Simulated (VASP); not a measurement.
# BaZrO3 (Pm-3m) in VASP: a series of runs

One crystal, BaZrO3, is run at these levels: PBEsol; tasks: single point, relaxation of cell and atoms.

Everything below comes from runs of VASP 6.6.1. Logs are shortened: lines on timing, memory, paths and dates and some standing lists are left out, and cuts for length are marked.

### Step 1. The structure

It takes space group Pm-3m (No. 221, cubic). Conventional cell: a = 4.181 Å, b = 4.181 Å, c = 4.181 Å, α = 90.00°, β = 90.00°, γ = 90.00°. Around Ba (site symmetry m-3m) lie 12 O at 2.96 Å. Zr (site symmetry m-3m) is surrounded by 6 O at 2.09 Å. Around O (site symmetry 4/mmm) lie 2 Zr at 2.09 Å.

The cell was built by a generator and isn't the measured one.

### Step 2. Single point, PBEsol

Contents of INCAR:

```
  PREC = Accurate
  ENCUT = 520
  EDIFF = 1E-6
  ISMEAR = 0
  SIGMA = 0.02
  LREAL = F
  LASPH = T
  NELM = 100
  ALGO = Normal
  ISIF = 2
  LWAVE = F
  LCHARG = F
  GGA = PS
  NBANDS = 28
```

Contents of KPOINTS:

```
regular mesh
0
Gamma
  6 6 6
```

Contents of POSCAR:

```
BaZrO3
1.0
    4.1806569789      0.0000000000      0.0000000000
    0.0000000000      4.1806569789      0.0000000000
    0.0000000000      0.0000000000      4.1806569789
Ba Zr O
1 1 3
Direct
    0.0000000000      0.0000000000      0.0000000000
    0.5000000000      0.5000000000      0.5000000000
    0.5000000000      0.5000000000      0.0000000000
    0.5000000000      0.0000000000      0.5000000000
    0.0000000000      0.5000000000      0.5000000000
```

Potentials or basis: VASP PAW PBE potentials, release 64 (Ba_sv, Zr_sv, O).

The run is started by

```
$ cat potpaw_PBE.64/Ba_sv/POTCAR potpaw_PBE.64/Zr_sv/POTCAR potpaw_PBE.64/O/POTCAR > POTCAR
$ mpirun -np 1 vasp_std > vasp.out
```

OUTCAR:

```text
PREC = Accurate
   ENCUT = 520
   EDIFF = 1E-6
   ISMEAR = 0
   LREAL = F
   LASPH = T
   NELM = 100
   ISIF = 2
   GGA = PS

 ion  position               nearest neighbor table
   1  0.000  0.000  0.000-   3 2.96   4 2.96   5 2.96   4 2.96   5 2.96   3 2.96   5 2.96   5 2.96
                             3 2.96   4 2.96   4 2.96   3 2.96   2 3.62   2 3.62   2 3.62   2 3.62
   2  0.500  0.500  0.500-   3 2.09   4 2.09   5 2.09   3 2.09   4 2.09   5 2.09   1 3.62   1 3.62
                             1 3.62   1 3.62   1 3.62   1 3.62   1 3.62   1 3.62
   3  0.500  0.500  0.000-   2 2.09   2 2.09   1 2.96   1 2.96   1 2.96   1 2.96
   4  0.500  0.000  0.500-   2 2.09   2 2.09   1 2.96   1 2.96   1 2.96   1 2.96
   5  0.000  0.500  0.500-   2 2.09   2 2.09   1 2.96   1 2.96   1 2.96   1 2.96

  LATTYP: Found a simple cubic cell.
 ALAT       =     4.1806569789

  Lattice vectors:

 A1 = (   4.1806569789,   0.0000000000,   0.0000000000)
 A2 = (   0.0000000000,   4.1806569789,   0.0000000000)
 A3 = (   0.0000000000,   0.0000000000,   4.1806569789)

Analysis of symmetry for initial positions (statically):
=====================================================================
 Subroutine PRICEL returns:
 Original cell was already a primitive cell.

 Routine SETGRP: Setting up the symmetry group for a
 simple cubic supercell.

 Subroutine GETGRP returns: Found 48 space group operations
 (whereof 48 operations were pure point group operations)
 out of a pool of 48 trial point group operations.

The static configuration has the point symmetry O_h .

Analysis of symmetry for dynamics (positions and initial velocities):
=====================================================================
 Subroutine PRICEL returns:
 Original cell was already a primitive cell.

 Routine SETGRP: Setting up the symmetry group for a
 simple cubic supercell.

 Subroutine GETGRP returns: Found 48 space group operations
 (whereof 48 operations were pure point group operations)
 out of a pool of 48 trial point group operations.

The dynamic configuration has the point symmetry O_h .

 Subroutine INISYM returns: Found 48 space group operations
 (whereof 48 operations are pure point group operations),
 and found     1 'primitive' translations

----------------------------------------------------------------------------------------

                                     Primitive cell

  volume of cell :      73.0691

  direct lattice vectors                    reciprocal lattice vectors
     4.180656979  0.000000000  0.000000000     0.239196855  0.000000000  0.000000000
     0.000000000  4.180656979  0.000000000     0.000000000  0.239196855  0.000000000
     0.000000000  0.000000000  4.180656979     0.000000000  0.000000000  0.239196855

  length of vectors
     4.180656979  4.180656979  4.180656979     0.239196855  0.239196855  0.239196855

  position of ions in fractional coordinates (direct lattice)
     0.000000000  0.000000000  0.000000000
     0.500000000  0.500000000  0.500000000
     0.500000000  0.500000000  0.000000000
     0.500000000  0.000000000  0.500000000
     0.000000000  0.500000000  0.500000000

  ion indices of the primitive-cell ions
   primitive index   ion index
                 1           1
                 2           2
                 3           3
                 4           4
                 5           5

----------------------------------------------------------------------------------------

 KPOINTS: regular mesh

Automatic generation of k-mesh.
 Grid dimensions read from file:
 generate k-points for:    6    6    6

 Generating k-lattice:

  Cartesian coordinates                     Fractional coordinates (reciprocal lattice)
     0.039866142  0.000000000  0.000000000     0.166666667  0.000000000  0.000000000
     0.000000000  0.039866142  0.000000000     0.000000000  0.166666667  0.000000000
     0.000000000  0.000000000  0.039866142     0.000000000  0.000000000  0.166666667

  Length of vectors
     0.039866142  0.039866142  0.039866142

  Shift w.r.t. Gamma in fractional coordinates (k-lattice)
     0.000000000  0.000000000  0.000000000

 Subroutine IBZKPT returns following result:
 ===========================================

 Found     20 irreducible k-points:

 Following reciprocal coordinates:
            Coordinates               Weight
  0.000000  0.000000  0.000000      1.000000
  0.166667  0.000000  0.000000      6.000000
  0.333333  0.000000  0.000000      6.000000
  0.500000  0.000000  0.000000      3.000000
  0.166667  0.166667  0.000000     12.000000
  0.333333  0.166667  0.000000     24.000000
[... 12 lines left out ...]
  0.500000  0.500000  0.333333      6.000000
  0.500000  0.500000  0.500000      1.000000
   k-points           NKPTS =     20   k-points in BZ     NKDIM =     20   number of bands    NBANDS=     28
   number of dos      NEDOS =    301   number of ions     NIONS =      5
   total plane-waves  NPLWV =  32768
   dimension x,y,z NGX =    32 NGY =   32 NGZ =   32
   dimension x,y,z NGXF=    64 NGYF=   64 NGZF=   64
   ions per type =               1   1   3
   NGX,Y,Z   is equivalent  to a cutoff of  12.72, 12.72, 12.72 a.u.
   NGXF,Y,Z  is equivalent  to a cutoff of  25.45, 25.45, 25.45 a.u.
 SYSTEM =  unknown system
   PREC   = accura    normal or accurate (medium, high low for compatibility)
   ISTART =      0    job   : 0-new  1-cont  2-samecut
   ICHARG =      2    charge: 1-file 2-atom 10-const
   ISPIN  =      1    spin polarized calculation?
   LNONCOLLINEAR =      F non collinear calculations
   LSORBIT =      F    spin-orbit coupling
   LASPH  =      T    aspherical Exc in radial PAW
   ENCUT  =  520.0 eV  38.22 Ry    6.18 a.u.   7.77  7.77  7.77*2*pi/ulx,y,z
   NELM   =    100;   NELMIN=  2; NELMDL= -5     # of ELM steps
   EDIFF  = 0.1E-05   stopping-criterion for ELM
   LREAL  =      F    real-space projection
   EDIFFG = 0.1E-04   stopping-criterion for IOM
   NSW    =      0    number of steps for IOM
   IBRION =     -1    ionic relax: 0-MD 1-quasi-New 2-CG
   NFREE  =      0    steps in history (QN), initial steepest desc. (CG)
   ISIF   =      2    stress and relaxation
   ISYM   =      2    0-nonsym 1-usesym 2-fastsym
   POTIM  = 0.5000    time-step for ionic-motion
   TEBEG  =    0.0;   TEEND  =   0.0 temperature during run
   PSTRESS=    0.0 pullay stress
   NELECT =      40.0000    total number of electrons
   NUPDOWN=      -1.0000    fix difference up-down
   EMIN   =  10.00;   EMAX   =-10.00  energy-range for DOS
   EFERMI =   0.00;   METHOD = LEGACY
   ISMEAR =     0;   SIGMA  =   0.02  broadening in eV -4-tet -1-fermi 0-gaus
   EFERMI_NEDOS =   21; number of points for ismear=-14 and -15
   IALGO  =     38    algorithm
   IMIX   =      4    mixing-type and parameters
     AMIX     =   0.40;   BMIX     =  1.00
     AMIX_MAG =   1.60;   BMIX_MAG =  1.00
  volume/ion in A,a.u.               =      14.61        98.62
  Fermi-wavevector in a.u.,A,eV,Ry     =   1.339215  2.530749 24.402004  1.793497
  Thomas-Fermi vector in A             =   2.467624
   LORBIT       =      0    0 simple, 1 ext, 2 COOP (PROOUT), +10 PAW based schemes
   GGA     = PS    functional components
   LHFCALC =     F    Hartree Fock is set to
   AEXX    =    0.0000 exact exchange contribution
   IVDW    =     0    specifies the selected vdW correction
   LEPSILON=     F    determine dielectric tensor
   LRPA    =     F    only Hartree local field effects (RPA)
 non-spin polarized calculation
 Gauss-broadening in eV      SIGMA  =   0.02
  energy-cutoff  :      520.00
  volume of cell :       73.07
 maximum number of plane-waves:      1984
 NGX is ok and might be reduce to    32
   NGX = 15   NGY = 15   NGZ = 15

 number of electron      40.0000005 magnetization

 Free energy of the ion-electron system (eV)
  ---------------------------------------------------
  ext. energy  EPLUGINS =         0.00000000
  ---------------------------------------------------
  free energy    TOTEN  =       -43.62068490 eV

  energy without entropy =      -43.62068490  energy(sigma->0) =      -43.62068490

 E-fermi :   3.9355     XC(G=0): -11.0606

 val. band max:        3.6892457996   @ k =   0.5000   0.5000   0.5000
 cond. band min:       6.8115187933   @ k =   0.0000   0.0000   0.0000
 fundamental gap:      3.1222729937
 Fermi energy:         3.9355059138

 k-point     1 :       0.0000    0.0000    0.0000
  band No.  band energies     occupation
      1     -43.1383      2.00000
      2     -21.5288      2.00000
      3     -21.3592      2.00000
      4     -21.3592      2.00000
      5     -21.3592      2.00000
      6     -12.6132      2.00000
[... 20 lines left out ...]
     27      11.2371      0.00000
     28      11.2371      0.00000

 k-point     2 :       0.1667    0.0000    0.0000
  band No.  band energies     occupation
      1     -43.1374      2.00000
      2     -21.6019      2.00000
      3     -21.3574      2.00000
      4     -21.3574      2.00000
      5     -21.3371      2.00000
      6     -12.6229      2.00000
[... 20 lines left out ...]
     27      11.2383      0.00000
     28      11.9092      0.00000

 k-point     3 :       0.3333    0.0000    0.0000
  band No.  band energies     occupation
      1     -43.1356      2.00000
      2     -21.7331      2.00000
      3     -21.3536      2.00000
      4     -21.3536      2.00000
      5     -21.3021      2.00000
      6     -12.7364      2.00000
[... 20 lines left out ...]
     27      11.2862      0.00000
     28      11.4832      0.00000

 k-point     4 :       0.5000    0.0000    0.0000
  band No.  band energies     occupation
      1     -43.1347      2.00000
      2     -21.7947      2.00000
      3     -21.3517      2.00000
      4     -21.3517      2.00000
      5     -21.2860      2.00000
      6     -12.8004      2.00000
[... 20 lines left out ...]
     27      11.2214      0.00000
     28      12.2311      0.00000

 k-point     5 :       0.1667    0.1667    0.0000
  band No.  band energies     occupation
      1     -43.1365      2.00000
      2     -21.6193      2.00000
      3     -21.4259      2.00000
      4     -21.3555      2.00000
      5     -21.3030      2.00000
      6     -12.5721      2.00000
[... 20 lines left out ...]
     27      11.6719      0.00000
     28      11.8330      0.00000

 k-point     6 :       0.3333    0.1667    0.0000
  band No.  band energies     occupation
      1     -43.1347      2.00000
      2     -21.7064      2.00000
      3     -21.4381      2.00000
      4     -21.3518      2.00000
      5     -21.3016      2.00000
      6     -12.6188      2.00000
[... 339 lines left out ...]
      5     -21.3704      2.00000
      6     -11.8063      2.00000
[... 20 lines left out ...]
     27      11.9925      0.00000
     28      11.9925      0.00000

 k-point    18 :       0.5000    0.3333    0.3333
  band No.  band energies     occupation
      1     -43.1294      2.00000
      2     -21.6271      2.00000
      3     -21.5464      2.00000
      4     -21.5442      2.00000
      5     -21.3920      2.00000
      6     -11.7448      2.00000
[... 20 lines left out ...]
     27      11.9670      0.00000
     28      12.6790      0.00000

 k-point    19 :       0.5000    0.5000    0.3333
  band No.  band energies     occupation
      1     -43.1285      2.00000
      2     -21.6078      2.00000
      3     -21.6078      2.00000
      4     -21.5429      2.00000
      5     -21.3997      2.00000
      6     -11.6436      2.00000
[... 20 lines left out ...]
     27      12.2380      0.00000
     28      13.0309      0.00000

 k-point    20 :       0.5000    0.5000    0.5000
  band No.  band energies     occupation
      1     -43.1276      2.00000
      2     -21.6051      2.00000
      3     -21.6051      2.00000
      4     -21.6051      2.00000
      5     -21.3901      2.00000
      6     -11.3454      2.00000
[... 20 lines left out ...]
     27      12.9046      0.00000
     28      12.9046      0.00000

------------------------ aborting loop because EDIFF is reached ----------------------------------------

  FORCE on cell =-STRESS in cart. coord.  units (eV):
  Direction    XX          YY          ZZ          XY          YZ          ZX
  --------------------------------------------------------------------------------------
  -------------------------------------------------------------------------------------
  Total        0.5332841      0.5332841      0.5332841      0.0000000      0.0000000     -0.0000000
  in kB       11.6932595     11.6932595     11.6932595      0.0000000      0.0000000     -0.0000000
  external PRESSURE =      11.6932595 kB  Pullay stress =       0.0000000 kB

 VOLUME and BASIS-vectors are now :
 -----------------------------------------------------------------------------
  energy-cutoff  :      520.00
  volume of cell :       73.07
      direct lattice vectors                 reciprocal lattice vectors
     4.180656979  0.000000000  0.000000000     0.239196855  0.000000000  0.000000000
     0.000000000  4.180656979  0.000000000     0.000000000  0.239196855  0.000000000
     0.000000000  0.000000000  4.180656979     0.000000000  0.000000000  0.239196855

 POSITION                                       TOTAL-FORCE (eV/Angst)
 -----------------------------------------------------------------------------------
      0.00000      0.00000      0.00000         0.000000      0.000000      0.000000
      2.09033      2.09033      2.09033         0.000000      0.000000      0.000000
      2.09033      2.09033      0.00000         0.000000      0.000000      0.000000
      2.09033      0.00000      2.09033         0.000000      0.000000      0.000000
      0.00000      2.09033      2.09033         0.000000      0.000000      0.000000
 -----------------------------------------------------------------------------------
    total drift:                                0.000000     -0.000000     -0.000000

  FREE ENERGIE OF THE ION-ELECTRON SYSTEM (eV)
  ---------------------------------------------------
  free  energy   TOTEN  =       -43.6206849044 eV

  energy  without entropy=      -43.6206849044  energy(sigma->0) =      -43.62068490
```

It took 16 s on 1 thread of Intel Xeon 6975P-C (Granite Rapids), shared host; peak memory 0.19 GiB.

What came out:

- Free energy: -43.6207 eV
- Pressure: 1.2 GPa
- Band gap on the k mesh: 3.12 eV, indirect (least direct gap 3.33 eV)

Levels at points of the mesh, in eV from the valence-band top:
```csv
k point,band 16,band 17,band 18,band 19,band 20,band 21,band 22,band 23,band 24,band 25
"(0.00, 0.00, 0.00)",-1.01,-1.01,-0.21,-0.21,-0.21,3.12,3.12,3.12,4.55,4.55
"(0.50, 0.00, 0.00)",-1.77,-1.77,-1.74,-0.44,-0.44,3.59,5.74,5.74,6.39,6.64
"(0.50, 0.50, 0.00)",-2.47,-0.94,-0.94,-0.77,-0.08,5.70,5.70,6.46,6.49,7.72
"(0.50, 0.50, 0.50)",-2.57,-2.57,0.00,0.00,0.00,5.93,5.93,5.93,7.06,7.06
```

Caveat: the PAW data sets were made with another functional, which shifts forces and pressure a little; spin-orbit coupling is left out, which moves the levels of the heavy elements. A k mesh can miss the band edges.

(Continued in part 2 of 2.)
